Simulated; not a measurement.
Method: DFT PBE, scalar-relativistic, plane waves, PAW. All cells share a 420 eV cutoff and Γ-centred k meshes spaced at most about 0.3 Å⁻¹ (about 0.25 or finer for metals, 2π included). No spin polarisation.

All energies are static (0 K, no zero-point motion).

Question: Order these relaxed structures of Hg3TeP3 by energy, lowest first, with the energy over the lowest of them.
A.

```
Hg Te P
1.0
     6.92331    0.00000    0.00000
     0.00000    3.31200    0.00000
    -0.62177    0.00000    7.90908
Hg Te P
3 1 3
Cartesian
  2.7866 0.0000 3.2091
  1.2404 1.6560 5.0029
  6.0164 1.6560 0.7310
  5.5290 1.6560 3.5219
  3.9482 0.0000 7.1169
  0.9002 1.6560 7.5912
  2.7909 0.0000 0.4772
```

B.

```
Hg Te P
1.0
    -2.48109    2.48109    7.89248
     2.48109   -2.48109    7.89248
     2.48109    2.48109   -7.89248
Hg Te P
3 1 3
Direct
  0.47683 0.97683 0.50000
  0.97683 0.47683 0.50000
  0.27776 0.27776 0.00000
  0.08255 0.08255 0.00000
  0.78990 0.78990 0.00000
  0.31655 0.81655 0.50000
  0.81655 0.31655 0.50000
```

Answer: A (0 meV/atom), B (174 meV/atom). Forms: A Pm; B I4mm. Counting P or Te atoms around Hg (for each partner element, those within 1.25 times its shortest distance or 1.15 times the sum of covalent radii, where it is the nearest in units of that sum or under 1.3; a slash parts the counts of unlike sites): A has Hg 2/3/4; B has Hg 3/5. A holds P–P chains (shortest 2.19 Å); in B the shortest P–P distance is 2.52 Å, near bonding range too. Both come from invented guesses. Even the lowest of the cells shown lies +0.09 eV/atom against the elements.

Spin–orbit coupling, which can matter for Hg and Te, is left out. In Pm, I4mm an odd number of electrons in the primitive cell allows no gap without spin; a larger cell or a magnetic state could open one. Cells relaxed within their symmetry can be saddle points. Some structure types and database cells were kept out of the candidates from the start, so a known form may be missing.
